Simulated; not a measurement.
Computed with an electronic-structure code, DFT PBE, scalar-relativistic, plane waves, PAW. Cutoff 420 eV, Γ-centred meshes of about 0.25 Å⁻¹ or finer for metals and 0.3 Å⁻¹ for insulators (2π included), Gaussian smearing. No spin polarisation.

All energies are static (0 K, no zero-point motion).

Two forms of CuW₄ were relaxed alike.

A.

Space group Cmme (No. 67). a = 3.195 Å, b = 4.428 Å, c = 21.847 Å, α = 90.00°, β = 90.00°, γ = 90.00°
```json
{"atom": "Cu", "site": "4g", "symmetry": "mm2", "x": "0.5000", "y": "0.2500", "z": "0.0434"}
{"atom": "W", "site": "4g", "symmetry": "mm2", "x": "0.5000", "y": "0.2500", "z": "0.4480"}
{"atom": "W", "site": "4g", "symmetry": "mm2", "x": "0.5000", "y": "0.2500", "z": "0.6555"}
{"atom": "W", "site": "4g", "symmetry": "mm2", "x": "0.5000", "y": "0.7500", "z": "0.7592"}
{"atom": "W", "site": "4g", "symmetry": "mm2", "x": "0.5000", "y": "0.7500", "z": "0.1383"}
```

B.

Space group Fmmm (No. 69). a = 3.200 Å, b = 4.397 Å, c = 21.956 Å, α = 90.00°, β = 90.00°, γ = 90.00°
```
atom  site  symmetry       x       y       z
  Cu    4a       mmm  0.0000  0.0000  0.0000
   W    8i       mm2  0.0000  0.0000  0.4038
   W    8i       mm2  0.0000  0.0000  0.1983
```

Question: Which would you expect to be lower, and how large is the difference?

Answer: A is lower, by 70 meV/atom. A has Cu and W ordered on bcc sites, space group Cmme (No. 67), 15.5 Å³/atom and no gap on its mesh; B has Cu and W ordered on bcc sites, space group Fmmm (No. 69), 15.4 Å³/atom and no gap. Counting all near atoms (those within 1.25 times the shortest distance at each site; a plus sign parts nearer from farther groups), A has Cu 12, W 8+6 and B has Cu 8+6, W 8+6. Even the lower one lies +0.10 eV/atom against the reference forms of the elements (uncorrected), so neither is stable at this level. In A, Cu is surrounded by 2 Cu at 2.48 Å, 2 W at 2.62 Å, 4 Cu at 2.73 Å, 2 Cu at 2.92 Å, 2 W at 3.03 Å and 2 Cu at 3.19 Å; W on its first site is surrounded by 8 W at 2.73–2.78 Å and 6 W at 3.16–3.19 Å; W on its second site has 8 W at 2.73–2.77 Å and 6 W at 3.16–3.19 Å; 2 more sites not described. In B, Cu is surrounded by 4 W at 2.65 Å, 4 Cu at 2.72 Å, 4 W at 3.05 Å and 2 Cu at 3.20 Å; W on its first site has 2 Cu at 2.65 Å, 6 W at 2.72–2.75 Å, 2 Cu at 3.05 Å and 4 W at 3.14–3.20 Å; W on its second site has 8 W at 2.72–2.78 Å and 6 W at 3.14–3.20 Å. Both come from trial cells of a structure search.

Spin–orbit coupling, which can matter for W, is left out. With atoms moved at random, A came back. B had no clear such test and can be a saddle point.

Of two of the runs behind this (PBE cell relaxation; inputs of 5 to 10 atoms), the shorter needed 5.4 min of wall time and the longer 6.7 min, on one thread of Arm Neoverse V2. Launch command: `dft run input.yaml --threads 1 --pin off --max-ram 2560MiB --backend cpu --events-out ev --progress --plain --runs-dir out`. The hosts were shared, and the program was a development build.
